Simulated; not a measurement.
**Structure relaxation of Sn₃I**

Level of theory: DFT PBE, scalar-relativistic, plane waves, PAW. Cutoff 420 eV, Γ-centred k mesh, Gaussian smearing, no spin polarisation in the final step.

Sn₃I was placed on the A15 structure type (Pm-3n, No. 223), with I in place of Si, Sn in place of Cr, at a guessed volume.

```xyz
8
Lattice="6.2830 0.0000 0.0000 0.0000 6.2830 0.0000 0.0000 0.0000 6.2830" Properties=species:S:1:pos:R:3 pbc="T T T"
Sn    0.0000    3.1415    1.5707
Sn    0.0000    3.1415    4.7122
Sn    1.5707    0.0000    3.1415
Sn    4.7122    0.0000    3.1415
Sn    3.1415    4.7122    0.0000
Sn    3.1415    1.5707    0.0000
I     0.0000    0.0000    0.0000
I     3.1415    3.1415    3.1415
```

Cell and atoms relax at zero pressure; the relaxation can't lower the symmetry of the start.

The zero of energy is the elements' standard structures at the same level; no fitted shifts are applied.

(1) Describe the relaxed structure.

(2) What are its volume, energy, density and gap?

## Answers

(1) It keeps Pm-3n (No. 223). The result has the A15 structure. Conventional cell: a = 6.314 Å. Sn has 2 Sn at 3.16 Å, 4 I at 3.53 Å and 8 Sn at 3.87 Å; I has 12 Sn at 3.53 Å.

Space group Pm-3n (No. 223). a = 6.314 Å, b = 6.314 Å, c = 6.314 Å, α = 90.00°, β = 90.00°, γ = 90.00°
| atom | site | symmetry | x | y | z |
| --- | --- | --- | --- | --- | --- |
| Sn | 6c | -4m.2 | 0.0000 | 0.5000 | 0.2500 |
| I | 2a | m-3. | 0.0000 | 0.0000 | 0.0000 |

(2) The volume per atom is 31.46 Å³, the density is 6.37 g/cm³ and the energy over the elements is 0.24 eV/atom. The gap on the 6×6×6 mesh is 0 eV (a metal).

The final run used a 6×6×6 mesh on its 8-atom cell and 0.10 eV smearing. The k mesh leaves about 4 meV/atom of noise in metals. Spin–orbit coupling is left out. Symmetry constrained the relaxation, so the result can be a saddle point. The steps took of the order of 110 core-seconds in all.

Cost: 2 runs of about 1.9 core-minutes in all, on Arm Neoverse V1 (shared hosts).